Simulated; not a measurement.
Level of theory: DFT PBE, scalar-relativistic, plane waves, PAW. All cells share a 420 eV cutoff and Γ-centred k meshes spaced at most about 0.3 Å⁻¹ (about 0.25 or finer for metals, 2π included). No spin polarisation.

All energies are static (0 K, no zero-point motion).

Two forms of Sb₃S₂ were relaxed alike.

A.

```
Sb S
1.0
     3.95430    0.00000    0.00000
    -1.97715    3.42453    0.00000
     0.00000    0.00000    9.86570
Sb S
3 2
Direct
  0.00000 0.00000 0.00000
  0.33333 0.66667 0.59041
  0.66667 0.33333 0.40959
  0.33333 0.66667 0.15653
  0.66667 0.33333 0.84347
```

B.

```
Sb S
1.0
     4.27959    2.47082    2.23371
    -4.27959    2.47082    2.23371
     0.00000   -4.94165    2.23371
Sb S
3 2
Direct
  0.50000 0.00000 0.00000
  0.00000 0.50000 0.00000
  0.00000 0.00000 0.50000
  0.70009 0.70009 0.70009
  0.29991 0.29991 0.29991
```

Question: Which is lower in energy, and by how much?

Answer: A is lower, by 146 meV/atom. A has space group P-3m1 (No. 164), 26.7 Å³/atom and no gap on its mesh; B has space group R-3m (No. 166), 28.3 Å³/atom and no gap. Counting S atoms around Sb (those within 1.25 times the shortest such distance or 1.15 times the sum of covalent radii, 1.27 where that leaves under three; the shortest distance is added where it exceeds 1.18 times the sum of covalent radii; a slash parts the counts of unlike sites), A has Sb 3 from 3.4 Å/6 and B has Sb 2. A holds Sb–Sb nets (shortest 2.90 Å); in B the shortest Sb–Sb distance is 3.33 Å, near bonding range too. The denser one is the lower, and pressure would at first widen the difference. In A, Sb on a site of symmetry -3m has 6 S at 2.76 Å; Sb on a site of symmetry 3m has 3 Sb at 2.90 Å and 3 S at 3.38 Å; around S lie 3 Sb at 2.76 Å and 3 Sb at 3.38 Å. In B, around Sb lie 2 S at 2.63 Å; S has 3 Sb at 2.63 Å and 1 S at 2.68 Å. Both come from invented guesses. The lowest form computed isn't among them: it has the anti-tetradymite type, space group R-3m (No. 166), 26.4 Å³/atom and lies 21 meV/atom below the best shown.

Spin–orbit coupling, which can matter for Sb, is left out. In P-3m1, R-3m an odd number of electrons in the primitive cell allows no gap without spin; a larger cell or a magnetic state could open one. Cells relaxed within their symmetry can be saddle points. Some structure types and database cells were kept out of the candidates from the start, so a known form may be missing.
